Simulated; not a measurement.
# CaF2: the cost of one run

Program: an electronic-structure code. Level of theory: DFT r2SCAN, scalar-relativistic, plane waves, PAW. These are calculated values, not measurements.

2 further runs of the same task are left out: 2 set aside as unsound or not needed.

### 1 The starting structure

It takes space group Fm-3m (No. 225, cubic). Conventional cell: a = 5.439 Å, b = 5.439 Å, c = 5.439 Å, α = 90.00°, β = 90.00°, γ = 90.00°. Around Ca (site symmetry m-3m) lie 8 F at 2.36 Å. F (site symmetry -43m) is surrounded by 4 Ca at 2.36 Å.

Structure file:

```
Ca F
1.0
     0.00000   -2.71945   -2.71945
    -2.71945    0.00000   -2.71945
     2.71945    2.71945   -5.43890
Ca F
2 4
Direct
  0.00000 0.00000 0.00000
  0.50000 0.50000 0.50000
  0.12500 0.12500 0.62500
  0.62500 0.62500 0.12500
  0.37500 0.37500 0.87500
  0.87500 0.87500 0.37500
```

It is built from the cell relaxed beforehand with the same method (13.41 Å³/atom).

### 2 Zero of energy

The cell is repeated 2 times, 6 atoms in all. Reference values: F = -6896.2393 eV; pressure 0.01 GPa; largest force 0.000 eV/Å; gap on the mesh 8.03 eV. It was computed beforehand with the settings of the runs below.

### 3 Breaking the symmetry

All atoms moved at random, sigma 0.15 Å a component, cell strained at random, sigma 0.01. Displacements in the unstrained cell, with the mean shift removed:

```
atom  ux (Å)  uy (Å)  uz (Å)
 Ca1   0.052  -0.037   0.107
 Ca2   0.045   0.131  -0.113
  F3  -0.143   0.233  -0.034
  F4  -0.040  -0.121  -0.131
  F5  -0.032  -0.107  -0.056
  F6   0.117  -0.098   0.227
```

Strain (xx, yy, zz, yz, xz, xy; engineering shear): (-0.0224, 0.0089, -0.0032, -0.0085, -0.0214, -0.0147).

### 4 The disturbed cell, one point

Contents of input.yaml:

```yaml
crystal:
  lattice:
    - [0.0490776681, -2.7321649776, -2.6991823214]
    - [-2.6293590489, 0.0314395235, -2.6815441768]
    - [2.696865655, 2.7467571498, -5.4620344832]
  atoms:
    - { symbol: Ca, position: [0.0052475263, -0.0277031631, -0.0085282564] }
    - { symbol: Ca, position: [0.4784487513, 0.5098996972, 0.5265273333] }
    - { symbol: F, position: [0.050785247, 0.1890755779, 0.6363719804] }
    - { symbol: F, position: [0.6667084983, 0.6369768583, 0.1223057624] }
    - { symbol: F, position: [0.4068646608, 0.3789663746, 0.8673451008] }
    - { symbol: F, position: [0.8919453163, 0.8127846551, 0.3559780795] }
basis:
  ecutwfc: 500
kpoints:
  mp_grid: { grid: [6, 6, 6] }
hamiltonian:
  xc: r2scan
scf:
  occupations: { method: gaussian, width: 0.05 }
output:
  forces: true
  stress: true
  eigenvalues: true
```

On the command line:

```bash
dft run input.yaml --threads 1 --pin off --max-ram 2560MiB --backend cpu --events-out ev --progress --plain --runs-dir out
```

Q: Estimate wall time and peak memory on 1 thread of Intel Xeon at 2.50GHz (Skylake/Cascade Lake), shared host.

About 75 s, with a peak of 0.65 GiB.
